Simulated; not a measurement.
The guess for ZrHgSb3S3 was made by a generator: random cell by space group and Wyckoff sites (R3m, No. 160). Its size is a rough estimate.

Space group R3m:H (No. 160). a = 6.564 Å, b = 6.564 Å, c = 19.566 Å, α = 90.00°, β = 90.00°, γ = 120.00°
```csv
atom,site,symmetry,x,y,z
Zr,3a,3m,0.3333,0.6667,0.1792
Hg,3a,3m,0.6667,0.3333,0.0785
Sb,9b,.m,0.9623,0.4811,0.1506
S,9b,.m,0.0542,0.5271,0.3200
```

Method: DFT PBE, scalar-relativistic, plane waves, PAW. Cutoff 420 eV, Gaussian smearing, Γ-centred meshes. Cell and atoms relax first on a coarse mesh, the cell is then made exact in the group found at 0.06 to 0.08 Å, and last on a converged mesh; the steps can't lower the symmetry of their start. No spin polarisation.

A guess keeps its type if space group and coordination stay and the shape of the cell changes little (axis ratios within about 15 %, angles within 6°); the volume may change.

Problem. Does this structure survive the relaxation?

Solution. It doesn't keep its type. The symmetry stays R3m (No. 160). The volume per atom grows by 60.5 %, from 30.4 to 48.8 Å³. The shortest distance goes from 2.18 Å (Zr–Sb) to 2.41 Å (Zr–S). The ratio c/a of the conventional cell changes by a factor of 1.06. Counting neighbours within 15 % of an atom's shortest distance, the start has Hg 6, S 3, Sb 2, Zr 3 and the end Hg 7, S 2, Sb 1, Zr 3. In detail, at the end around Zr lie 3 S at 2.41 Å, 1 Hg at 3.07 Å and 3 Sb at 3.24 Å; Hg has 1 Zr at 3.07 Å, 3 S at 3.41 Å and 3 Sb at 3.45 Å; around Sb lie 1 S at 2.48 Å, 2 Sb at 2.95 Å, 1 Zr at 3.24 Å and 1 Hg at 3.45 Å; S has 1 Zr at 2.41 Å, 1 Sb at 2.48 Å and 1 Hg at 3.41 Å.

```cif
data_structure
_symmetry_space_group_name_H-M 'R3m:H'
_symmetry_Int_Tables_number 160
_cell_length_a 7.5433
_cell_length_b 7.5433
_cell_length_c 23.7830
_cell_angle_alpha 90.000
_cell_angle_beta 90.000
_cell_angle_gamma 120.000
_cell_volume 1171.98
loop_
_atom_site_label
_atom_site_type_symbol
_atom_site_symmetry_multiplicity
_atom_site_Wyckoff_symbol
_atom_site_fract_x
_atom_site_fract_y
_atom_site_fract_z
_atom_site_occupancy
Zr1 Zr 3 a 0.33333 0.66667 0.25436 1
Hg1 Hg 3 a 0.66667 0.33333 0.04996 1
Sb1 Sb 9 b 0.53616 0.46384 0.17582 1
S1 S 9 b 0.51252 0.48748 0.27917 1
```

The last run used a 6×6×6 mesh for its 8-atom cell and Gaussian smearing of 0.10 eV. Spin–orbit coupling, which can matter for Hg and Sb, is left out. An odd number of electrons in the primitive cell allows no gap without spin; a larger cell or a magnetic state could open one. Symmetry constrained the relaxation, so the result can be a saddle point.

Wall time of the runs with 8 atoms in the input, where recorded: PBE single point, 71 s; PBE cell relaxation (2 runs), 3.5 to 11 min each. They ran on one thread of Arm Neoverse V1. Launch command: `dft run input.yaml --threads 1 --pin off --max-ram 2560MiB --backend cpu --events-out ev --progress --plain --runs-dir out`. This isn't a like-for-like benchmark. The hosts were shared with other jobs. The program was a development build.
